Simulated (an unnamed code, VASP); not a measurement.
Two plane-wave programs on AgI

```xyz
2
Lattice="0.0000 3.0626 3.0626 3.0626 0.0000 3.0626 3.0626 3.0626 0.0000" Properties=species:S:1:pos:R:3 pbc="T T T"
Ag    0.0000    0.0000    0.0000
I     3.0626    3.0626    3.0626
```

Alike in both runs: task single point; functional PBE-based global hybrid; k mesh 4 × 4 × 4; no spin polarisation.

|  | VASP | unnamed code |
| --- | --- | --- |
| version | VASP 6.6.1 | unnamed code |
| potentials or method | VASP PAW PBE potentials, release 64 (Ag, I) | plane waves |
| plane-wave cutoff (eV) | 520 | 420 |
| occupations | gaussian, width 0.01 eV | fixed |
| valence electrons in the cell | 18 | 36 |

The unnamed code gave:

* gap on the k mesh at the Fermi level (eV): 6.50
* pressure (GPa): 0.5

**Question.** Estimate VASP's values.

**Answer.** gap on the k mesh at the Fermi level (eV): 6.52; pressure (GPa): 0.2.

The two sets of potentials don't hold the same shells in valence. The unnamed code warned: «stress_exchange_threshold_loose».

Caveats: the k mesh is coarse (spacing up to 0.44 Å⁻¹), so the values aren't converged; the PAW data sets were made with another functional, which shifts forces and pressure a little (VASP); spin-orbit coupling is left out, which moves the levels of the heavy elements. A k mesh can miss the band edges.

How long it took:

|  | VASP | unnamed code |
| --- | --- | --- |
| wall time | not given | 33 s |
| run on | 1 core | 4 threads |
| processor | AMD EPYC 9R45 (Zen 5) | not recorded |
| launch command | `mpirun -np 1 vasp_std > vasp.out` | `dft run input.yaml --threads 4 --pin off --max-ram 3686MiB --backend cpu --events-out ev --progress --plain --runs-dir out` |

Each time is that of a single run on a host shared with other jobs, which can slow it. A time includes anything else that the run computed. The unnamed code was a development build. These times show the scale of the cost.
